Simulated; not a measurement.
Level of theory: DFT PBE, scalar-relativistic, plane waves, PAW. All cells share a 420 eV cutoff and Γ-centred k meshes spaced at most about 0.3 Å⁻¹ (about 0.25 or finer for metals, 2π included). No spin polarisation.

Temperature and zero-point effects are left out.

Two forms of Ti5SiMo were relaxed alike.

A.

```
CELL_PARAMETERS angstrom
4.46635 0.00000 0.00000
0.00000 4.46635 0.00000
0.00000 0.00000 6.10342
ATOMIC_POSITIONS crystal
Ti 0.00000 0.50000 0.74237
Ti 0.50000 0.00000 0.74237
Ti 0.00000 0.50000 0.25763
Ti 0.50000 0.00000 0.25763
Ti 0.50000 0.50000 0.00000
Si 0.00000 0.00000 0.50000
Mo 0.00000 0.00000 0.00000
```

B.

```
CELL_PARAMETERS angstrom
4.45332 0.00000 0.00000
0.00000 4.45332 0.00000
0.00000 0.00000 6.10874
ATOMIC_POSITIONS crystal
Ti 0.00000 0.50000 0.25792
Ti 0.00000 0.50000 0.74208
Ti 0.50000 0.00000 0.25792
Ti 0.50000 0.00000 0.74208
Ti 0.00000 0.00000 0.00000
Si 0.00000 0.00000 0.50000
Mo 0.50000 0.50000 0.00000
```

**Question.** Which placement of the atoms is lower in energy, and by how much?

**Answer.** B is lower, by 56 meV/atom. The two share one framework of sites and differ in which element sits where. A has space group P4/mmm (No. 123), 17.4 Å³/atom and no gap on its mesh; B has space group P4/mmm (No. 123), 17.3 Å³/atom and no gap. Counting Mo or Ti atoms around Si (for each partner element, those within 1.25 times its shortest distance or 1.15 times the sum of covalent radii, where it is the nearest in units of that sum or under 1.3; a plus sign parts groups by distance over the sum of covalent radii), A and B both have Si 8+2. Both come from invented guesses.

Cells relaxed within their symmetry can be saddle points.
